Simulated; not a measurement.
Method: DFT PBE, scalar-relativistic, plane waves, PAW. All cells share a 420 eV cutoff and Γ-centred k meshes spaced at most about 0.3 Å⁻¹ (about 0.25 or finer for metals, 2π included). No spin polarisation.

Each guess is relaxed in cell and atoms at zero pressure, on a coarse mesh first where it starts far from rest and then on a converged one. The steps can't lower the symmetry of the start, but it can rise. Energies are static (0 K, no zero-point motion).

Two unrelaxed guesses for AlIn3Sb4:

A.

```xyz
8
Lattice="-2.9838 2.9838 5.9676 2.9838 -2.9838 5.9676 2.9838 2.9838 -5.9676" Properties=species:S:1:pos:R:3 pbc="T T T"
Al    0.0000    0.0000    5.9676
In    2.9838    0.0000    2.9838
In    0.0000    0.0000    0.0000
In    0.0000    2.9838    2.9838
Sb    1.4919    1.4919   -1.4919
Sb   -1.4919    1.4919    7.4596
Sb    1.4919    1.4919    4.4757
Sb    1.4919   -1.4919    7.4596
```

B.

```xyz
8
Lattice="-2.9838 2.9838 5.9676 2.9838 -2.9838 5.9676 2.9838 2.9838 -5.9676" Properties=species:S:1:pos:R:3 pbc="T T T"
Al    0.0000    0.0000    0.0000
In    0.0000    2.9838    2.9838
In    0.0000    0.0000    5.9676
In    2.9838    0.0000    2.9838
Sb    1.4919    1.4919    1.4919
Sb    1.4919   -1.4919    4.4757
Sb    1.4919    1.4919    7.4596
Sb   -1.4919    1.4919    4.4757
```

Question: Which guess leads to the lower structure, and by how much?

Answer: Both fall into one structure. A: I-42m at 26.6 Å³/atom → I-42m at 34.7 Å³/atom; B: I-42m at 26.6 Å³/atom → I-42m at 34.7 Å³/atom. Conventional cell: a = 6.527 Å, c = 13.050 Å. Al has 4 Sb at 2.71 Å; In on a site of symmetry -4 has 4 Sb at 2.86 Å; In on a site of symmetry -42m is surrounded by 4 Sb at 2.88 Å; Sb has 1 Al at 2.71 Å and 3 In at 2.86–2.88 Å.

```cif
data_structure
_symmetry_space_group_name_H-M 'P 1'
_symmetry_Int_Tables_number 1
_cell_length_a 7.9924
_cell_length_b 7.9924
_cell_length_c 7.9924
_cell_angle_alpha 131.802
_cell_angle_beta 131.802
_cell_angle_gamma 70.542
_cell_volume 277.97
loop_
_atom_site_label
_atom_site_type_symbol
_atom_site_fract_x
_atom_site_fract_y
_atom_site_fract_z
_atom_site_occupancy
Al1 Al 0.00000 0.00000 0.00000 1
In1 In 0.75000 0.25000 0.50000 1
In2 In 0.50000 0.50000 0.00000 1
In3 In 0.25000 0.75000 0.50000 1
Sb1 Sb 0.35960 0.35960 0.47797 1
Sb2 Sb 0.11837 0.64040 0.00000 1
Sb3 Sb 0.88163 0.88163 0.52203 1
Sb4 Sb 0.64040 0.11837 0.00000 1
```

Ends held by symmetry can be saddle points. Spin–orbit coupling, which can matter for Sb, is left out.
